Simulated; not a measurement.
Structure: a free-standing Janus 2H monolayer of SrBrI, at its r2SCAN minimum. In-plane lattice: a = 4.473 Å, b = 4.473 Å, γ = 120.0°; thickness between the outer nuclei 3.80 Å. Sr has 3 Br at 3.11 Å and 3 I at 3.31 Å; Br has 3 Sr at 3.11 Å; I has 3 Sr at 3.31 Å.

The questions ask for values computed with an electronic-structure code on this geometry. The calculation is non-magnetic, and the structure need not be a phase that has been made.

Q: Is there a gap with PBE, and of what kind?

A: With PBE the valence top lies at Γ and the conduction bottom at M, 3.70 eV higher; the smallest vertical gap, at Γ, is 3.89 eV.

Q: Estimate the gap with PBE+SOC on 6×6×1.

A: With PBE+SOC the valence top lies at Γ and the conduction bottom at M, 3.39 eV higher; the smallest vertical gap, at Γ, is 3.58 eV. The gap differs by -0.31 eV from PBE's.

Q: What does r2SCANh give for the gap (6×6×1 mesh)?

A: With r2SCANh the valence top lies at Γ and the conduction bottom at M, 4.66 eV higher; the smallest vertical gap, at Γ, is 4.98 eV. The gap differs by +0.96 eV from PBE's.

Q: What does HSE06 give for the gap (6×6×1 mesh)?

A: With HSE06 the valence top lies at Γ and the conduction bottom at M, 4.65 eV higher; the smallest vertical gap, at Γ, is 4.83 eV. The gap differs by +0.95 eV from PBE's.

Q: How does the gap change from PBE to PBE0 (6×6×1)?

A: PBE0 gives an indirect gap of 5.36 eV, from Γ to M; the least direct gap is 5.52 eV at Γ. The gap differs by +1.66 eV from PBE's.

Only the levels marked +SOC include spin-orbit coupling.

The meshes of the hybrids are coarse, so their gaps aren't converged to the digits shown.

Timing: 7 timed runs behind this (inputs of 3 atoms) needed 6.2 s to 5 min of wall time each (median 44 s), on 4 threads of Arm Neoverse V2. Of these: PBE band structure, 6.2 s; PBE relaxation, 11 s; r2SCAN relaxation, 44 s; HSE06 single point, 3.2 min; PBE0 single point, 3.2 min; r2SCANh single point, 5 min. The times give a sense of scale, and aren't a controlled comparison. The hosts were shared, so the times are rough. The program was a development build.
